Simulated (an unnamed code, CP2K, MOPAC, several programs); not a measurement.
Energy against volume for AlGa3N4, ordered on the rocksalt lattice (Pm-3m) with 8 atoms a cell, at fixed shape and fractional coordinates, computed by several methods (PBE and r2SCAN, where shown, with plane waves in the unnamed code); the cell shown is that of r2SCAN. Space group Pm-3m (No. 221), cubic; a = 4.177 Å in the conventional setting, 9.11 Å³ an atom. Al is surrounded by 6 N at 2.09 Å; N is surrounded by 6 Ga at 2.09 Å; Ga is surrounded by 6 N at 2.09 Å; N is surrounded by 2 Al at 2.09 Å and 4 Ga at 2.09 Å. Computed, not measured; no magnetism was allowed, and whether the structure is a known phase isn't checked. Energies count from each curve's lowest point; fits are third-order Birch-Murnaghan.

Space group Pm-3m (No. 221). a = 4.177 Å, b = 4.177 Å, c = 4.177 Å, α = 90.00°, β = 90.00°, γ = 90.00°

| atom | site | symmetry | x | y | z |
| --- | --- | --- | --- | --- | --- |
| Al | 1a | m-3m | 0.0000 | 0.0000 | 0.0000 |
| N | 1b | m-3m | 0.5000 | 0.5000 | 0.5000 |
| Ga | 3c | 4/mm.m | 0.5000 | 0.5000 | 0.0000 |
| N | 3d | 4/mm.m | 0.0000 | 0.0000 | 0.5000 |

Question: r2SCAN, on the shape of its own relaxed cell, gives

| V (Å³/atom) | E (meV/atom) |
| --- | --- |
| 8.564 | 28.85 |
| 8.837 | 6.80 |
| 9.111 | 0.00 |
| 9.384 | 6.15 |
| 9.657 | 23.33 |

What equilibrium volume and bulk modulus follow?

Answer: V₀ = 9.11 Å³ an atom and B₀ = 253 GPa.

Question: PBE/DZVP (CP2K), on the shape of the cell shown, gives
```tsv
V (Å³/atom)	E (meV/atom)
8.017	214.92
8.564	75.44
9.111	10.65
9.657	0.00
10.204	28.85
```
What equilibrium volume and bulk modulus follow?

Answer: V₀ = 9.51 Å³ an atom and B₀ = 218 GPa.

PBE, on the shape of its own relaxed cell:
```
V (Å³/atom)  E (meV/atom)
      8.849         26.24
      9.131          6.20
      9.414          0.00
      9.696          5.49
      9.979         20.91
```
V₀ = 9.41 Å³ an atom and B₀ = 221 GPa.

PM7 (MOPAC), on the shape of the cell shown, as a cluster of 64 atoms at the zone centre:
```csv
V (Å³/atom),E (meV/atom)
8.017,1459.90
8.564,765.59
9.111,329.27
9.657,93.77
10.204,0.00
```
The lowest point is an end point, so the minimum isn't bracketed.

light PBE (260 eV, its own mesh), on the shape of the cell shown:
```csv
V (Å³/atom),E (meV/atom)
8.382,71.19
8.746,0.00
9.111,50.13
9.475,26.25
9.840,24.94
10.204,56.85
```
The points scatter about a smooth fit, as a low cutoff and a light mesh can make them, so no fit is quoted.

Wall times, where recorded: PBE single point in the unnamed code (11 runs, 8 atoms), 0.47 to 2 s each on 2 threads; r2SCAN single point in the unnamed code (5 runs, 8 atoms), 4.1 to 4.6 s each on 2 threads. They ran on Arm Neoverse V2. Each time covers all that its run computed. The hosts were shared, so the times are rough. The unnamed code was a development build.
